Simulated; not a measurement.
Input

```yaml
crystal:
  lattice:
    - [-1.5579871641, 1.8901412977, 1.3877850797]
    - [1.8901412977, -1.5579871641, 1.3877850797]
    - [3.2545364477, 3.2545364477, -0.7794441757]
  atoms:
    - { symbol: Ag, position: [0.0415862377, 0.9584137623, 1.0] }
    - { symbol: Ag, position: [0.7084137623, 0.2915862377, 0.5] }
hamiltonian:
  xc: lda
  pseudopotentials:
    kind: paw_fr
    paw:
      Ag: "pseudopotentials/Ag.paw"
basis:
  ecutwfc: 420
  fft_grid_basis: typed
kpoints:
  mp_grid: { grid: [13, 13, 7], shift: [0, 0, 0] }
magnetization:
  noncollinear: true
  spin_orbit: true
scf:
  occupations: { method: fermi_dirac, width: 0.1 }
```

Output

```
Warning: the record states the generating functional pbe (its physics header spells it `PBE`), which answers neither for hamiltonian.xc's functional nor for the lda family's — results may be inconsistent (PPs are generated against a specific XC)
Engine: dft, x86_64-unknown-linux-gnu
Pseudopotentials: kind: paw_fr
Pseudopotential: Ag, paw_fr, valence charge 19, recommended cutoff 420 eV (normal) 
Functional definition: SPW92
  exchange = slater_x
  correlation = pw_c
non-collinear run that drives no moment, with spin-orbit: no starting moment large enough to seed its density (crystal.atoms[].spin), no starting occupations that ask for one, no magnetisation constraint and no magnetic field, so the semilocal B_xc is pinned to zero
Crystal: 2 atoms, lattice volume = 32.040 Å³
Basis set: ecut = 420 eV, 627 PW (Γ)
Bands: 46, of which v1, the nominal top of the filled ones, is band 38 counted from 1 (37 counted from 0)
Symmetry: 4 space group operations + 4 with time reversal
Magnetic group: BNS 15.86 (UNI 93), of the structure as read, at distance tolerance 3.2e-5 Å
k-points: 322 of 1183
Projection manifold: j_resolved (fully-relativistic pseudo-atomic orbitals)
Non-local potential: Ag, projectors of the file, l = 0: 3, l = 1: 4, l = 2: 4, l = 3: 2
PAW form: soft (Blöchl's): semilocal exchange-correlation on the pseudo side does not see the compensation charge
PAW frozen core: Ag, regenerated for the run's functional, and the local potential with it (the file was generated under x = pbe(κ = 0.804, μ = 0.2195149727645171), c = pbe(β = 0.06672455060314922))
PAW one-centre angular grid: Ag, 590 points (default); XC on 64 Gauss nodes
Initial density: superposition of atomic densities (chi_scale 0.1, normalization cell)
Initial wavefunctions: pseudopotential atomic-orbital guess
Functional: x = slater, c = lda
SCF iter   1: F=—  HF=-14921.691526 eV  |F-HF|=—  |Δ(HF+E_count)|=         —  Δρ=9.15e-2  dr2=2.75e0  dr2_m=0.00e0 (ungated)  ethr=3.10e-3  |M|=0.00e0 ∫|m|=0.00e0 μB  |m|>n=0.0e0 m-floor=0.0e0 τ_xc=0.0e0  β_m=0.30  ⟨swp⟩=7.7  Hψ=35326  notcnv=0  defer=188
spin=Noncollinear: Kerker preconditioning applied to the charge; magnetization (m_x, m_y, m_z) channels mix plain (no charge-response kernel on spin).
SCF iter   2: F=—  HF=-14921.168535 eV  |F-HF|=—  |Δ(HF+E_count)|=   5.23e-1  Δρ=5.31e-2  dr2=9.75e-1  dr2_m=0.00e0 (ungated)  ethr=3.10e-3  |M|=0.00e0 ∫|m|=0.00e0 μB  |m|>n=0.0e0 m-floor=0.0e0 τ_xc=0.0e0  β_m=0.50  ⟨swp⟩=3.0  Hψ=12948  notcnv=0  defer=744
SCF iter   3: F=—  HF=-14920.873538 eV  |F-HF|=—  |Δ(HF+E_count)|=   2.95e-1  Δρ=1.38e-2  dr2=3.24e-2  dr2_m=0.00e0 (ungated)  ethr=2.57e-3  |M|=0.00e0 ∫|m|=0.00e0 μB  |m|>n=0.0e0 m-floor=0.0e0 τ_xc=0.0e0  β_m=0.75  ⟨swp⟩=2.0  Hψ=11381  notcnv=0  defer=744
SCF iter   4: F=—  HF=-14920.866945 eV  |F-HF|=—  |Δ(HF+E_count)|=   6.59e-3  Δρ=1.81e-3  dr2=6.10e-4  dr2_m=0.00e0 (ungated)  ethr=8.53e-5  |M|=0.00e0 ∫|m|=0.00e0 μB  |m|>n=0.0e0 m-floor=0.0e0 τ_xc=0.0e0  β_m=0.87  ⟨swp⟩=2.0  Hψ=14689  notcnv=0  defer=744
SCF iter   5: F=—  HF=-14920.866972 eV  |F-HF|=—  |Δ(HF+E_count)|=   2.70e-5  Δρ=5.53e-4  dr2=6.13e-5  dr2_m=0.00e0 (ungated)  ethr=1.61e-6  |M|=0.00e0 ∫|m|=0.00e0 μB  |m|>n=0.0e0 m-floor=0.0e0 τ_xc=0.0e0  β_m=0.94  ⟨swp⟩=1.0  Hψ=7028  notcnv=0  defer=744
SCF iter   6: F=—  HF=-14920.866975 eV  |F-HF|=—  |Δ(HF+E_count)|=   3.16e-6  Δρ=1.57e-4  dr2=6.71e-6  dr2_m=0.00e0 (ungated)  ethr=1.61e-7  |M|=0.00e0 ∫|m|=0.00e0 μB  |m|>n=0.0e0 m-floor=0.0e0 τ_xc=0.0e0  β_m=0.97  ⟨swp⟩=2.8  Hψ=13961  notcnv=0  defer=744
SCF iter   7: F=—  HF=-14920.866974 eV  |F-HF|=—  |Δ(HF+E_count)|=   7.47e-7  Δρ=2.89e-5  dr2=2.44e-7  dr2_m=0.00e0 (ungated)  ethr=1.77e-8  |M|=0.00e0 ∫|m|=0.00e0 μB  |m|>n=0.0e0 m-floor=0.0e0 τ_xc=0.0e0  β_m=0.98  ⟨swp⟩=2.1  Hψ=10524  notcnv=0  defer=744
SCF iter   8: F=-14920.866974 eV  HF=-14920.866974 eV  |F-HF|=1.49e-9  |Δ(HF+E_count)|=   4.40e-8  Δρ=4.09e-6  dr2=5.28e-9  dr2_m=0.00e0 (ungated)  ethr=2.63e-10  |M|=0.00e0 ∫|m|=0.00e0 μB  |m|>n=0.0e0 m-floor=0.0e0 τ_xc=0.0e0  ⟨swp⟩=2.0  Hψ=14836  notcnv=0
SCF 1 converged in 8 iterations: F = -14920.866974 eV  dr2 = 5.28e-9
SCF converged after 8 iterations
Magnetization: |M| = 0.0000 μB,  M = (+0.0000, +0.0000, +0.0000) μB
Absolute magnetization: 0.0000 μB (∫|m|)
  site 0: m = (+0.0000, +0.0000, +0.0000) μB, |m| = 0.0000 μB  (R = 1.16 Å)
  site 1: m = (+0.0000, +0.0000, +0.0000) μB, |m| = 0.0000 μB  (R = 1.16 Å)
Free energy (F): -14920.866974 eV
Harris-Foulkes:  -14920.866974 eV  (|F-HF|=1.49e-9)
Internal energy: -14920.852986 eV  (E = F + TS)
E sigma→0 (E₀):  -14920.859980 eV
Entropy (-TS):   -0.013988 eV (-6.994 meV/atom)
Fermi energy:    18.409981 eV
--- Per-component energies (eV) ---
  E_band       = -433.351954
  E_kinetic    = 1056.748944
  E_local      = -4198.259294  (includes V_loc(G=0)·N_el)
  E_nonlocal   = 169.084512
  E_hartree    = 1917.013062
  E_xc         = -368.759612
  E_vxc        = -471.039863  (∫ρ·V_xc dr)
  E_paw        = -7542.693023  (= ΣΔE_a)
  E_vpaw       = -823.913491  (= ΣTr[D̂ρ^β])
  E_aug_tail   = 0.000486  (compensation charges beyond the density's cutoff)
  E_ewald      = -5955.445849
  E_core_change = 1.457788  (= ΣΔE_core)
  E_smearing   = -0.013988  (= −TS)
  E_closure    = -0.000000  (closes the sum)
  Σ components = -14920.866974   (vs F -14920.866974, Δ=0.00e0)
```

Run time: the run behind this (2 atoms in its input) needed 11 s of wall time on 2 threads (processor not recorded). The program was a development build.
